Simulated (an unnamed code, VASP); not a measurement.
## MgO: VASP beside the unnamed code

Wanted: the spread between two codes on one cell, functional and k mesh. The cell is taken from a series of runs on this material, whose earlier steps may have relaxed, scaled, displaced or heated it; both programs get it as it stands.

Method: plane waves, with VASP 6.6.1 beside it; PBEsol, in the unnamed code.

### 1. Starting point

The cell holds 4 atoms: 2 Mg and 2 O. Its edges and angles: a = 2.877 Å, b = 2.877 Å, c = 28.010 Å, α = 90.0°, β = 90.0°, γ = 90.0°. Vacuum lies along c.

### 2. VASP: zone-centre phonons, PBEsol

Second derivatives magnify differences that forces hide, and they need a tight electronic threshold.

Lines of VASP's logs that name or quote its potential files are left out.

Contents of INCAR:

```
SYSTEM = MgO
PREC = Accurate
ENCUT = 600
EDIFF = 1E-08
NELM = 120
ISMEAR = 0
SIGMA = 0.01
LREAL = .FALSE.
ALGO = Normal
GGA = PS
NBANDS = 14
LORBIT = 11
LWAVE = .FALSE.
LCHARG = .FALSE.
ISIF = 2
IBRION = 8
LASPH = .TRUE.
GGA_COMPAT = .FALSE.
EFERMI = MIDGAP
NELMDL = -8
KPAR = 2
```

Contents of POSCAR:

```
MgO
1.0
    2.0344611919      2.0344611919      0.0000000000
   -2.0344611919      2.0344611919      0.0000000000
    0.0000000000      0.0000000000     28.0100051800
Mg O
2 2
Direct
    0.0000000000      0.0000000000      0.2320661251
    0.5000000000      0.5000000000      0.3072054638
    0.5000000000      0.5000000000      0.2302099025
    0.0000000000      0.0000000000      0.3090616865
```

Contents of KPOINTS:

```
Automatic mesh
0
Gamma
8 8 1
0 0 0
```

Potentials, in the order of the species: Mg and O (PBE family, release 64).

Run with:

```sh
> mpirun -np 2 vasp_std
```

Numbers of over 12 decimals in the logs are rounded to 6 here.

Output:

```text
[banner, memory and clock lines left out]
running    2 mpi-ranks, on    1 nodes
 distrk:  each k-point on    1 cores,    2 groups
 distr:  one band on    1 cores,    1 groups

 POSCAR found type information on POSCAR MgO
 POSCAR found :  2 types and       4 ions
|                                                                             |
|               ----> ADVICE to this user running VASP <----                  |
|                                                                             |
|     You enforced a specific xc type in the INCAR file but a different       |
|     [... a line on the potential file left out ...]
|     I HOPE YOU KNOW WHAT YOU ARE DOING!                                     |
|                                                                             |

 LDA part: xc-table for (Slater+PW92), standard interpolation
 POSCAR, INCAR and KPOINTS ok, starting setup
 FFT: planning ... GRIDC
 FFT: planning ... GRID_SOFT
 FFT: planning ... GRID
 WAVECAR not read
 entering main loop
       N       E                     dE             d eps       ncg     rms          rms(c)
DAV:   1     0.164454797905E+03    0.16445E+03   -0.56985E+03   420   0.902E+02
DAV:   2    -0.318699400943E+01   -0.16764E+03   -0.15214E+03   780   0.193E+02
DAV:   3    -0.278364610120E+02   -0.24649E+02   -0.24478E+02   528   0.996E+01
DAV:   4    -0.283321338498E+02   -0.49567E+00   -0.49531E+00   552   0.171E+01
DAV:   5    -0.283375626137E+02   -0.54288E-02   -0.54285E-02   546   0.168E+00
DAV:   6    -0.283376600460E+02   -0.97432E-04   -0.97425E-04   540   0.241E-01
DAV:   7    -0.283376622683E+02   -0.22223E-05   -0.22219E-05   558   0.320E-02
DAV:   8    -0.283376623265E+02   -0.58165E-07   -0.58150E-07   528   0.530E-03    0.105E+01
DAV:   9    -0.244112020874E+02    0.39265E+01   -0.12910E+01   540   0.264E+01    0.343E+00
DAV:  10    -0.242731011596E+02    0.13810E+00   -0.96089E-01   528   0.438E+00    0.244E+00
DAV:  11    -0.240831305661E+02    0.18997E+00   -0.40789E-01   528   0.551E+00    0.855E-01
DAV:  12    -0.240415321684E+02    0.41598E-01   -0.22004E-01   564   0.307E+00    0.554E-01
DAV:  13    -0.240320071321E+02    0.95250E-02   -0.21120E-02   486   0.925E-01    0.276E-01
DAV:  14    -0.240288693519E+02    0.31378E-02   -0.99376E-03   546   0.667E-01    0.769E-02
[...]
DAV:  22    -0.240322370570E+02   -0.39265E-04   -0.16379E-06   502   0.633E-03    0.875E-04
DAV:  23    -0.240322529484E+02   -0.15891E-04   -0.40748E-07   486   0.332E-03    0.975E-04
DAV:  24    -0.240322564967E+02   -0.35483E-05   -0.21375E-07   462   0.297E-03    0.405E-04
DAV:  25    -0.240322577905E+02   -0.12938E-05   -0.46551E-08   456   0.139E-03    0.179E-04
DAV:  26    -0.240322579816E+02   -0.19111E-06   -0.49791E-09   368   0.465E-04    0.532E-05
DAV:  27    -0.240322580939E+02   -0.11231E-06   -0.22600E-09   330   0.293E-04    0.485E-05
DAV:  28    -0.240322581054E+02   -0.11554E-07   -0.37242E-10   372   0.129E-04    0.171E-05
DAV:  29    -0.240322581120E+02   -0.65986E-08   -0.15761E-10   348   0.870E-05
   1 F= -.24032258E+02 E0= -.24032258E+02  d E =0.000000E+00
 Linear response reoptimize wavefunctions to high precision
DAV:   1    -0.240322581144E+02   -0.23854E-08   -0.25531E-12   348   0.388E-05
DAV:   2    -0.240322581144E+02   -0.10914E-10    0.37824E-11   390   0.158E-05
 Linear response DOF=           4
 Linear response progress:
  Degree of freedom:   1/  4
       N       E                     dE             d eps       ncg     rms          rms(c)
RMM:   1    -0.251158991157E-02   -0.25116E-02    0.32245E-03  1125   0.616E-01
RMM:   2    -0.245739255097E-02    0.54197E-04   -0.30626E-04   956   0.104E-01    0.408E-02
RMM:   3    -0.242658303481E-02    0.30810E-04   -0.47937E-05   940   0.416E-02    0.210E-02
RMM:   4    -0.243319597629E-02   -0.66129E-05   -0.43463E-05  1093   0.393E-02    0.369E-03
RMM:   5    -0.243520906729E-02   -0.20131E-05   -0.14479E-06  1066   0.724E-03    0.640E-04
RMM:   6    -0.243564127802E-02   -0.43221E-06   -0.77868E-08  1144   0.153E-03    0.315E-04
RMM:   7    -0.243520849614E-02    0.43278E-06   -0.30738E-08  1077   0.909E-04    0.555E-05
RMM:   8    -0.243525343552E-02   -0.44939E-07   -0.53667E-09  1088   0.163E-04    0.248E-05
RMM:   9    -0.243525390268E-02   -0.46716E-09   -0.52594E-09  1060   0.110E-04    0.283E-06
 first order change of Fermi-energy  -0.11689E-04
 force on displaced ion       1 direction 1 :  -9.557   0.000   0.000
 Linear response progress:
  Degree of freedom:   2/  4
       N       E                     dE             d eps       ncg     rms          rms(c)
RMM:   1    -0.714673698307E-02   -0.71467E-02    0.31525E-03  1044   0.626E-01
RMM:   2    -0.661294559158E-02    0.53379E-03   -0.40171E-04   832   0.140E-01    0.504E-02
RMM:   3    -0.630349209387E-02    0.30945E-03   -0.28202E-04   856   0.682E-02    0.343E-02
RMM:   4    -0.608620488944E-02    0.21729E-03   -0.14156E-04   860   0.553E-02    0.180E-02
RMM:   5    -0.596424874378E-02    0.12196E-03   -0.17316E-04   880   0.501E-02    0.822E-03
RMM:   6    -0.594131911805E-02    0.22930E-04   -0.36784E-05   882   0.225E-02    0.295E-03
RMM:   7    -0.594160948534E-02   -0.29037E-06   -0.21574E-06   863   0.677E-03    0.192E-03
RMM:   8    -0.594697846065E-02   -0.53690E-05   -0.21574E-06   882   0.600E-03    0.138E-03
RMM:   9    -0.594782360059E-02   -0.84514E-06   -0.33646E-07   887   0.278E-03    0.642E-04
RMM:  10    -0.594897792999E-02   -0.11543E-05   -0.94620E-07   897   0.319E-03    0.329E-04
RMM:  11    -0.594890526242E-02    0.72668E-07   -0.18337E-07   894   0.173E-03    0.281E-04
RMM:  12    -0.594997609549E-02   -0.10708E-05    0.43163E-07   897   0.135E-03    0.134E-04
RMM:  13    -0.594992782339E-02    0.48272E-07    0.47683E-07   889   0.677E-04    0.800E-05
RMM:  14    -0.595011066357E-02   -0.18284E-06    0.36379E-09   889   0.410E-04    0.297E-05
RMM:  15    -0.595009160706E-02    0.19057E-07    0.14629E-07   887   0.255E-04    0.371E-05
RMM:  16    -0.595014629246E-02   -0.54685E-07   -0.30171E-07   881   0.168E-04    0.965E-06
RMM:  17    -0.595015797588E-02   -0.11683E-07    0.15374E-08   881   0.137E-04    0.918E-06
RMM:  18    -0.595017109362E-02   -0.13118E-07   -0.10503E-07   888   0.831E-05    0.328E-06
RMM:  19    -0.595017218536E-02   -0.10917E-08   -0.20653E-07   888   0.937E-05    0.474E-06
RMM:  20    -0.595017031739E-02    0.18680E-08   -0.15184E-08   889   0.701E-05    0.731E-07
 first order change of Fermi-energy  -0.93230E+00
 force on displaced ion       1 direction 3 :   0.000   0.000 -10.737
 Linear response progress:
  Degree of freedom:   3/  4
       N       E                     dE             d eps       ncg     rms          rms(c)
RMM:   1    -0.355662801059E+00   -0.35566E+00    0.41129E-01  1166   0.418E+00
RMM:   2    -0.355341435415E+00    0.32137E-03   -0.10911E-02   995   0.456E-01    0.131E-01
RMM:   3    -0.356761241164E+00   -0.14198E-02   -0.94434E-04   885   0.176E-01    0.703E-02
RMM:   4    -0.358491937705E+00   -0.17307E-02   -0.53635E-04   883   0.149E-01    0.189E-02
RMM:   5    -0.358685217992E+00   -0.19328E-03   -0.57088E-05  1022   0.348E-02    0.524E-03
RMM:   6    -0.358618624166E+00    0.66594E-04   -0.27825E-06   984   0.923E-03    0.131E-03
RMM:   7    -0.358615054725E+00    0.35694E-05   -0.92338E-07  1056   0.278E-03    0.403E-04
RMM:   8    -0.358608262459E+00    0.67923E-05   -0.80054E-07  1035   0.131E-03    0.590E-05
RMM:   9    -0.358608796359E+00   -0.53390E-06   -0.89411E-07  1136   0.757E-04    0.183E-05
RMM:  10    -0.358608553155E+00    0.24320E-06   -0.90597E-07  1145   0.644E-04    0.608E-06
RMM:  11    -0.358608579132E+00   -0.25978E-07   -0.17223E-06  1205   0.613E-04    0.240E-06
RMM:  12    -0.358608543331E+00    0.35802E-07   -0.16351E-06  1150   0.602E-04    0.103E-06
RMM:  13    -0.358608533135E+00    0.10196E-07   -0.19385E-06  1115   0.601E-04    0.544E-07
RMM:  14    -0.358608533974E+00   -0.83964E-09   -0.22795E-06  1028   0.603E-04    0.285E-07
RMM:  15    -0.358608533558E+00    0.41608E-09   -0.23967E-06  1006   0.603E-04    0.322E-07
RMM:  16    -0.358608534629E+00   -0.10704E-08   -0.21859E-06  1015   0.603E-04    0.183E-07
RMM:  17    -0.358608534232E+00    0.39708E-09   -0.23664E-06   997   0.603E-04    0.184E-07
RMM:  18    -0.358608533785E+00    0.44684E-09   -0.20899E-06  1006   0.603E-04    0.103E-07
RMM:  19    -0.358608533231E+00    0.55373E-09   -0.23296E-06  1025   0.602E-04    0.140E-07
RMM:  20    -0.358608532975E+00    0.25599E-09   -0.21453E-06   992   0.603E-04    0.955E-08
 first order change of Fermi-energy   0.13678E-03
 force on displaced ion       3 direction 1 :  -9.800   0.000   0.001
 Linear response progress:
  Degree of freedom:   4/  4
       N       E                     dE             d eps       ncg     rms          rms(c)
RMM:   1    -0.396392563528E+00   -0.39639E+00    0.35770E-01   829   0.405E+00
RMM:   2    -0.394992524936E+00    0.14000E-02   -0.68936E-03   754   0.411E-01    0.124E-01
RMM:   3    -0.395384459112E+00   -0.39193E-03   -0.16070E-03   775   0.221E-01    0.564E-02
RMM:   4    -0.396063641201E+00   -0.67918E-03   -0.12051E-03   819   0.163E-01    0.146E-02
RMM:   5    -0.396097284323E+00   -0.33643E-04   -0.13655E-04   832   0.474E-02    0.101E-02
RMM:   6    -0.395885935315E+00    0.21135E-03   -0.24492E-05   861   0.261E-02    0.621E-03
RMM:   7    -0.395857674641E+00    0.28261E-04   -0.34306E-05   876   0.262E-02    0.744E-03
RMM:   8    -0.395808021872E+00    0.49653E-04   -0.86115E-06   869   0.165E-02    0.180E-03
RMM:   9    -0.395803131005E+00    0.48909E-05   -0.16122E-06   863   0.505E-03    0.149E-03
RMM:  10    -0.395803474325E+00   -0.34332E-06   -0.62326E-07   848   0.197E-03    0.116E-03
RMM:  11    -0.395795014704E+00    0.84596E-05   -0.15017E-06   890   0.484E-03    0.622E-04
RMM:  12    -0.395798792355E+00   -0.37777E-05   -0.12631E-06   888   0.217E-03    0.199E-04
RMM:  13    -0.395796578542E+00    0.22138E-05   -0.68420E-07   898   0.153E-03    0.152E-04
RMM:  14    -0.395795358945E+00    0.12196E-05   -0.26270E-07   895   0.109E-03    0.642E-05
[...]
RMM:  32    -0.395795501901E+00    0.18529E-09   -0.81272E-07   720   0.481E-04    0.102E-07
RMM:  33    -0.395795502138E+00   -0.23728E-09   -0.69094E-07   716   0.481E-04    0.160E-07
RMM:  34    -0.395795501990E+00    0.14844E-09   -0.79266E-07   714   0.481E-04    0.104E-07
RMM:  35    -0.395795502168E+00   -0.17868E-09   -0.69888E-07   721   0.481E-04    0.143E-07
RMM:  36    -0.395795502015E+00    0.15318E-09   -0.79452E-07   725   0.481E-04    0.101E-07
RMM:  37    -0.395795502150E+00   -0.13452E-09   -0.69623E-07   728   0.481E-04    0.128E-07
RMM:  38    -0.395795502057E+00    0.92385E-10   -0.79672E-07   731   0.481E-04    0.101E-07
RMM:  39    -0.395795502198E+00   -0.14042E-09   -0.69919E-07   726   0.481E-04    0.117E-07
 first order change of Fermi-energy   0.14390E+01
 force on displaced ion       3 direction 3 :  -0.000  -0.000 -10.672
 Linear response finished
```

Parts of OUTCAR (step 2):

```text
ion  position               nearest neighbor table
   1  0.000  0.000  0.232-   3 2.04   3 2.04   3 2.04   3 2.04   4 2.16   2 2.93   2 2.93   2 2.93
                             2 2.93
   2  0.500  0.500  0.307-   4 2.04   4 2.04   4 2.04   4 2.04   3 2.16   1 2.93   1 2.93   1 2.93
                             1 2.93
   3  0.500  0.500  0.230-   1 2.04   1 2.04   1 2.04   1 2.04   2 2.16
   4  0.000  0.000  0.309-   2 2.04   2 2.04   2 2.04   2 2.04   1 2.16

  LATTYP: Found a simple tetragonal cell.
 ALAT       =     2.8771626097
 C/A-ratio  =     9.7352874966

 Subroutine GETGRP returns: Found 16 space group operations
 (whereof  8 operations were pure point group operations)

The static configuration has the point symmetry C_4v.
 The point group associated with its full space group is D_4h.

 Found     15 irreducible k-points:

   k-points           NKPTS =     15   k-points in BZ     NKDIM =     15   number of bands    NBANDS=     14

   dimension x,y,z NGX =    24 NGY =   24 NGZ =  224
   dimension x,y,z NGXF=    48 NGYF=   48 NGZF=  448

   ENCUT  =  600.0 eV  44.10 Ry    6.64 a.u.   5.75  5.75 55.94*2*pi/ulx,y,z

   NELECT =      16.0000    total number of electrons

 k-points in reciprocal lattice and weights: Automatic mesh
   0.00000000  0.00000000  0.00000000       0.016
   0.12500000  0.00000000  0.00000000       0.062
   0.25000000  0.00000000  0.00000000       0.062
   0.37500000  0.00000000  0.00000000       0.062
   0.50000000  0.00000000  0.00000000       0.031
   0.12500000  0.12500000  0.00000000       0.062
   0.25000000  0.12500000  0.00000000       0.125
   0.37500000  0.12500000  0.00000000       0.125
   0.50000000  0.12500000  0.00000000       0.062
[...]
0.50000000  0.37500000  0.00000000       0.062
   0.50000000  0.50000000  0.00000000       0.016

 average (electrostatic) potential at core
       1 -41.7063       2 -41.7063       3 -76.3093       4 -76.3093

  Total       -0.1874084     -0.1874084     -0.1072980      0.0000000     -0.0000000     -0.0000000
  in kB       -1.2949640     -1.2949640     -0.7414127      0.0000000     -0.0000000     -0.0000000
  external PRESSURE =      -1.1104469 kB  Pullay stress =       0.0000000 kB

  energy-cutoff  :      600.00
  volume of cell :      231.87
      direct lattice vectors                 reciprocal lattice vectors
     2.034461192  2.034461192  0.000000000     0.245765317  0.245765317  0.000000000
    -2.034461192  2.034461192  0.000000000    -0.245765317  0.245765317  0.000000000
     0.000000000  0.000000000 28.010005180     0.000000000  0.000000000  0.035701529

 POSITION                                       TOTAL-FORCE (eV/Angst)
 -----------------------------------------------------------------------------------
      0.00000      0.00000      6.50017        -0.000000     -0.000000      0.010856
      0.00000      2.03446      8.60483         0.000000      0.000000     -0.010856
      0.00000      2.03446      6.44818         0.000000      0.000000      0.001134
      0.00000      0.00000      8.65682        -0.000000     -0.000000     -0.001134
 -----------------------------------------------------------------------------------
    total drift:                                0.000000     -0.000000     -0.000057

 Eigenvectors and eigenvalues of the dynamical matrix
 ----------------------------------------------------

   1 f  =   16.233631 THz   101.998911 2PiTHz  541.495640 cm-1    67.136873 meV
             X         Y         Z           dx          dy          dz
      0.000000  0.000000  6.500173     0.000000   -0.000000    0.445652
      0.000000  2.034461  8.604827    -0.000000    0.000000    0.445652
      0.000000  2.034461  6.448181    -0.000000    0.000000   -0.548994
      0.000000  0.000000  8.656819     0.000000   -0.000000   -0.548994

   2 f  =   15.240507 THz    95.758929 2PiTHz  508.368587 cm-1    63.029643 meV
             X         Y         Z           dx          dy          dz
      0.000000  0.000000  6.500173     0.003720   -0.409729    0.000000
      0.000000  2.034461  8.604827    -0.003720    0.409729    0.000000
      0.000000  2.034461  6.448181    -0.005232    0.576264    0.000000
      0.000000  0.000000  8.656819     0.005232   -0.576264    0.000000

   3 f  =   15.240507 THz    95.758929 2PiTHz  508.368587 cm-1    63.029643 meV
             X         Y         Z           dx          dy          dz
      0.000000  0.000000  6.500173    -0.409729   -0.003720    0.000000
      0.000000  2.034461  8.604827     0.409729    0.003720    0.000000
      0.000000  2.034461  6.448181     0.576264    0.005232    0.000000
      0.000000  0.000000  8.656819    -0.576264   -0.005232   -0.000000

   4 f  =   14.744983 THz    92.645461 2PiTHz  491.839694 cm-1    60.980323 meV
             X         Y         Z           dx          dy          dz
      0.000000  0.000000  6.500173    -0.064739    0.440934   -0.000000
      0.000000  2.034461  8.604827    -0.064739    0.440934    0.000000
      0.000000  2.034461  6.448181     0.079748   -0.543163   -0.000000
      0.000000  0.000000  8.656819     0.079748   -0.543163    0.000000

   5 f  =   14.744983 THz    92.645461 2PiTHz  491.839694 cm-1    60.980323 meV
             X         Y         Z           dx          dy          dz
      0.000000  0.000000  6.500173     0.440934    0.064739    0.000000
      0.000000  2.034461  8.604827     0.440934    0.064739    0.000000
      0.000000  2.034461  6.448181    -0.543163   -0.079748    0.000000
      0.000000  0.000000  8.656819    -0.543163   -0.079748   -0.000000

   6 f  =   14.261582 THz    89.608165 2PiTHz  475.715185 cm-1    58.981139 meV
             X         Y         Z           dx          dy          dz
      0.000000  0.000000  6.500173     0.000000    0.000000    0.375635
      0.000000  2.034461  8.604827     0.000000    0.000000   -0.375635
      0.000000  2.034461  6.448181    -0.000000   -0.000000   -0.599081
      0.000000  0.000000  8.656819    -0.000000    0.000000    0.599081

   7 f  =    8.661498 THz    54.421799 2PiTHz  288.916485 cm-1    35.821063 meV
             X         Y         Z           dx          dy          dz
      0.000000  0.000000  6.500173    -0.000000    0.000000   -0.599081
      0.000000  2.034461  8.604827     0.000000   -0.000000    0.599081
      0.000000  2.034461  6.448181    -0.000000    0.000000   -0.375635
      0.000000  0.000000  8.656819     0.000000   -0.000000    0.375635

   8 f  =    6.474114 THz    40.678058 2PiTHz  215.953197 cm-1    26.774772 meV
             X         Y         Z           dx          dy          dz
      0.000000  0.000000  6.500173     0.574521   -0.045093   -0.000000
      0.000000  2.034461  8.604827    -0.574521    0.045093    0.000000
      0.000000  2.034461  6.448181     0.408490   -0.032062   -0.000000
      0.000000  0.000000  8.656819    -0.408490    0.032062    0.000000

   9 f  =    6.474114 THz    40.678058 2PiTHz  215.953197 cm-1    26.774772 meV
             X         Y         Z           dx          dy          dz
      0.000000  0.000000  6.500173     0.045093    0.574521    0.000000
      0.000000  2.034461  8.604827    -0.045093   -0.574521    0.000000
      0.000000  2.034461  6.448181     0.032062    0.408490    0.000000
      0.000000  0.000000  8.656819    -0.032062   -0.408490   -0.000000

  10 f/i=    0.003849 THz     0.024184 2PiTHz    0.128390 cm-1     0.015918 meV
             X         Y         Z           dx          dy          dz
      0.000000  0.000000  6.500173     0.072820   -0.544135   -0.000000
      0.000000  2.034461  8.604827     0.072820   -0.544135   -0.000000
      0.000000  2.034461  6.448181     0.059114   -0.441724   -0.000000
      0.000000  0.000000  8.656819     0.059114   -0.441724   -0.000000

  11 f/i=    0.003849 THz     0.024184 2PiTHz    0.128390 cm-1     0.015918 meV
             X         Y         Z           dx          dy          dz
      0.000000  0.000000  6.500173    -0.544135   -0.072820    0.000000
      0.000000  2.034461  8.604827    -0.544135   -0.072820    0.000000
      0.000000  2.034461  6.448181    -0.441724   -0.059114    0.000000
      0.000000  0.000000  8.656819    -0.441724   -0.059114    0.000000

  12 f/i=    0.003967 THz     0.024924 2PiTHz    0.132318 cm-1     0.016405 meV
             X         Y         Z           dx          dy          dz
      0.000000  0.000000  6.500173     0.000000   -0.000000    0.548994
      0.000000  2.034461  8.604827     0.000000   -0.000000    0.548994
      0.000000  2.034461  6.448181     0.000000   -0.000000    0.445652
      0.000000  0.000000  8.656819     0.000000   -0.000000    0.445652

 ELASTIC MODULI CONTR FROM IONIC RELAXATION (kBar)
 Direction    XX          YY          ZZ          XY          YZ          ZX
 --------------------------------------------------------------------------------
 XX         -25.0467    -25.0467    -70.0326      0.0000      0.0000     -0.0000
 YY         -25.0467    -25.0467    -70.0326      0.0000      0.0000     -0.0000
 ZZ         -70.0326    -70.0326   -203.4612      0.0000      0.0000     -0.0000
 XY           0.0000      0.0000      0.0000      0.0000      0.0000      0.0000
 YZ           0.0000      0.0000      0.0000      0.0000   -108.6952      0.0000
 ZX          -0.0000     -0.0000     -0.0000      0.0000      0.0000   -119.6362
 --------------------------------------------------------------------------------
```

(Continued in part 2 of 2.)

[Lines on the potential files, build, host, timing and source positions are cut from VASP's logs without a mark.]

[Logs are printed without paths, hosts, clocks, repeated set-up lines and the standing remarks that a program may print on its own settings, such as how far it seeks lower states.]

[Hosts, paths, dates, database ids (printed as entryN), source tags and the programs' standing remarks are cut or masked in the printed files.]

[VASP runs that did not converge can be left out without a line of their own.]
